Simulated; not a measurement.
**Calculated field gradients at the nuclei for InAs under strain**

The cell is a structure deposited in the COD, relaxed with PBE at fixed cell and then changed (z stretched by 2 %, ions relaxed).

```cif
data_structure
_symmetry_space_group_name_H-M 'P 1'
_symmetry_Int_Tables_number 1
_cell_length_a 4.3267
_cell_length_b 4.3267
_cell_length_c 4.2837
_cell_angle_alpha 60.329
_cell_angle_beta 60.329
_cell_angle_gamma 59.343
_cell_volume 56.69
loop_
_atom_site_label
_atom_site_type_symbol
_atom_site_fract_x
_atom_site_fract_y
_atom_site_fract_z
_atom_site_occupancy
In1 In 0.00000 0.00000 0.00000 1
As2 As 0.25000 0.25000 0.25000 1
```

Atoms are numbered from 1 in the order listed; like atoms form one site, named after its first atom.

Computed with an electronic-structure code: DFT, PBE, plane waves and PAW, scalar-relativistic, 420 eV cutoff, Γ-centred 13×13×13 k-points, Fermi–Dirac smearing 0.05 eV.

C_Q = eQV_zz/h, which is 24.18 MHz for Q = 1 b and V_zz = 10²¹ V/m²; η = (V_xx − V_yy)/V_zz. ν_Q = 3|C_Q|/[2I(2I − 1)].

115In: I = 9/2, Q = 772.0 mb; ⁷⁵As: I = 3/2, Q = 311.0 mb. Nuclear quadrupole moments: year-2017 set (Pyykkö).

```
site  atoms (order as listed)     first shell  C_Q (MHz)     η  ν_Q (MHz)
  In                        1  4 As at 2.64 Å      -13.6  0.00      0.566
  As                        2  4 In at 2.64 Å       3.69  0.00       1.85
```

An axis of threefold or higher order runs through In and As, so V_zz lies along it and η is zero.

The run finds no gap above 0.1 eV (a metal, or nearly one), so the gradients can move by 10 % or more with the k-mesh. Without spin–orbit coupling (the program notes it for In) the gradients can shift by some per cent, and by up to a factor of two, as the program warns. Semilocal functionals make gaps too small and can close them, so the real compound need not be a metal.

The relaxation (1 step) took 18 s of wall time (18 s of CPU time) and 0.6 GiB at its peak, on 1 thread of Intel Xeon Platinum 8488C (Sapphire Rapids) (x86_64; 16 cores open to the job, memory cap 3.0 GiB, no GPU), a shared host with a load of 0.2 a core.
